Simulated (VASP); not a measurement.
The system is HoN.

```
CELL_PARAMETERS angstrom
0.00000 2.43500 2.43500
2.43500 0.00000 2.43500
2.43500 2.43500 0.00000
ATOMIC_POSITIONS crystal
Ho 0.50000 0.50000 0.50000
N 0.00000 0.00000 0.00000
```

The cell comes from a database or a generator and needn't be the stable form of this composition.

Base run:

| Item | Value |
| --- | --- |
| Program | VASP 6.6.1 |
| Functional | PBE |
| Potentials or basis | VASP PAW PBE potentials, release 64 (Ho, N) |
| Cutoff | 520 eV |
| k mesh | 8 × 8 × 8 |
| Occupations | gaussian, width 0.05 eV |
| Spin | collinear spin, typed start |
| Starting moments | [4.0, 0.0] μB |
| Hubbard terms | Ho f U = 6.0 eV |

Its results: band gap on the k mesh none (metal or under the smearing width); pressure 3.9 GPa; net moment 3.92 μB per cell; site moments Ho +3.75; N +0.07 μB.

**Question.** The run is repeated on the same cell with these changes: k mesh from 8 × 8 × 8 to 5 × 5 × 5. What comes out?

**Answer.** Band gap on the k mesh none (metal or under the smearing width); pressure 2.1 GPa; net moment 4.05 μB per cell; site moments Ho +3.99; N -0.04 μB.

Caveats: some runs use coarse meshes; the magnetic or orbital state may not be the lowest; spin-orbit coupling is left out, which moves the levels of the heavy elements.

Cost: of two timed runs behind this (PBE+U single point; inputs of 2 atoms), the shorter took 56 s of wall time and the longer 4.4 min, on one MPI rank of Intel Xeon Platinum 8488C (Sapphire Rapids). Launch command: `mpirun -np 1 vasp_std > vasp.out`. The hosts were shared, so the times are rough.
